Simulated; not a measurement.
# Band structure of Al

```yaml
crystal:
  lattice:
    - [2.72157, 0.00000, 0.00000]
    - [0.00000, 2.72157, 0.00000]
    - [0.00000, 0.00000, 2.72157]
  atoms:
    - { symbol: Al, position: [0.00000, 0.00000, 0.00000] }
```

The structure comes from a relaxation in the same program, started in the sc type, and has space group Pm-3m. Whether it is a known phase or the ground state wasn't checked.

Theory: DFT, r2SCAN, all-electron LAPW, scalar-relativistic.

Numerical set-up: a Γ-centred 15×15×15 k mesh, Fermi–Dirac smearing of 0.05 eV, basis error target 0.5 meV/atom, no spin polarisation.

Points in fractions of the reciprocal vectors of this cell: Γ (0, 0, 0), X (0, 0.5, 0), M (0.5, 0.5, 0), R (0.5, 0.5, 0.5). The path joins them by straight lines in the order Γ–X–M–Γ–R–X–R–M; legs that retrace an earlier one aren't tabulated. Energies are in eV from the Fermi level.

Task: Is there a gap?

Result: none: with an odd electron count and no spin polarisation the bands can't all be full, a metal in this set-up (spin order or a larger cell could open a gap).

Task: List the levels between -14 and 5.5 eV at the symmetry points.

Result: 
Γ: -10.11
X: -5.42, -4.35
M: -0.60 (×2), -0.04, 2.45
R: 3.12 (×3)

Run time: the run behind this took 4.7 s of wall time on one thread (processor not recorded). The program was a development build.
